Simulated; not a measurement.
Theory: DFT PBE, scalar-relativistic, plane waves, PAW. Settings: cutoff 420 eV, Γ-centred meshes spaced at most about 0.3 Å⁻¹, and about 0.25 Å⁻¹ or finer for metals (2π included), Gaussian smearing. No spin polarisation in the final relaxations.

These are static total energies at zero pressure. All come from trial cells, and lower structures may exist.

**Question.** Which of these relaxed structures of Te2Pd3 is the lowest in energy?
A.

```
CELL_PARAMETERS angstrom
4.10340 0.00000 0.00000
0.00000 4.10340 0.00000
0.00000 0.00000 6.41241
ATOMIC_POSITIONS crystal
Te 0.00000 0.00000 0.71590
Te 0.50000 0.50000 0.28831
Pd 0.50000 0.00000 0.98107
Pd 0.00000 0.50000 0.98107
Pd 0.00000 0.00000 0.30363
```

B.

```
CELL_PARAMETERS angstrom
5.00331 0.00000 0.00000
0.00000 5.00331 0.00000
0.00000 0.00000 5.00331
ATOMIC_POSITIONS crystal
Te 0.50000 0.50000 0.50000
Te 0.00000 0.00000 0.00000
Pd 0.50000 0.00000 0.00000
Pd 0.00000 0.50000 0.00000
Pd 0.00000 0.00000 0.50000
```

C.

```
CELL_PARAMETERS angstrom
3.98348 0.00000 0.00000
0.00000 3.98348 0.00000
0.00000 0.00000 6.62691
ATOMIC_POSITIONS crystal
Te 0.50000 0.00000 0.28108
Te 0.00000 0.50000 0.71892
Pd 0.00000 0.00000 0.00000
Pd 0.50000 0.00000 0.69834
Pd 0.00000 0.50000 0.30166
```

**Answer.** A. It has space group P4mm (No. 99); the next, C, with space group P-4m2 (No. 115), lies 24 meV/atom higher. Counting Te atoms around Pd (those within 1.25 times the shortest such distance or 1.15 times the sum of covalent radii, 1.27 where that leaves under three; a plus sign parts nearer from farther groups; a slash parts the counts of unlike sites), the lowest has Pd 4/1+4 and the next has Pd 4/5.

These runs have no spin–orbit coupling, which can matter for Te. Cells relaxed within their symmetry can be saddle points. Some types were kept out of the candidates beforehand, so the set may lack a known form.

Run times: 3 of the runs behind this (PBE cell relaxation; inputs of 5 atoms) needed 59 s to 3.9 min of wall time each, on one thread of Arm Neoverse V1. Launch command: `dft run input.yaml --threads 1 --pin off --max-ram 2560MiB --backend cpu --events-out ev --progress --plain --runs-dir out`. The hosts were shared with other jobs. The program was a development build.
